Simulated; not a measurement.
The elements of this relaxed trial crystal are hidden behind letters.

```
lattice vectors (Å)
   1.2753    0.7363    4.8419
  -1.2753    0.7363    4.8419
   0.0000   -1.4725    4.8419
fractional positions
X 0.9802 0.9802 0.9802
X 0.3863 0.3863 0.3863
X 0.5050 0.5050 0.5050
Z 0.8785 0.8785 0.8785
```

Theory: DFT PBE, scalar-relativistic, plane waves, PAW. Cutoff 420 eV, Γ-centred 18×18×18 mesh (4-atom cell), Gaussian smearing of 0.10 eV, no spin polarisation.

| Property | Result |
| --- | --- |
| Space group | R3m (No. 160) |
| Conventional cell | a = 2.551 Å, c = 14.526 Å |
| Volume per atom | 6.82 Å³ |
| Density | 2.83 g/cm³ |
| Energy over the elements | −0.16 eV/atom |
| Gap on the 18×18×18 mesh of the 4-atom cell | 0 eV (a metal) |

Energies are uncorrected and count from the elements' standard states at the same level.

Question: X is a p-block element of period 2 and Z is a p-block element of period 2. Which elements are they?

Answer: X = B, Z = N, so the formula is B3N. Density times volume gives a mean mass of 2.83 × 6.82/1.6605 = 11.6 u per atom, and this set has 11.6 u. Among the elements that the hints allow, noble gases aside, only these give it. B on its first site has 1 N at 1.48 Å and 3 B at 1.81 Å; B on its second site has 4 B at 1.72–1.81 Å; N has 1 B at 1.48 Å and 3 B at 1.58 Å; 1 more site not described.

A structure relaxed within its symmetry needn't be a true minimum. Another cell of the same search, in P222_1, lies 148 meV/atom lower, so this cell isn't the stable form at this level.

Wall times, where recorded: PBE single point (2 runs, 4 atoms), 6 to 6.1 s each on one thread; PBE cell relaxation (3 runs, 4 to 8 atoms), 26 s to 2.2 min each on 1 to 4 threads. They ran on Arm Neoverse V1. Launch command of the longest: `dft run input.yaml --threads 1 --pin off --max-ram 2560MiB --backend cpu --events-out ev --progress --plain --runs-dir out`. This isn't a like-for-like benchmark. The hosts were shared, so the times are rough. The program was a development build.
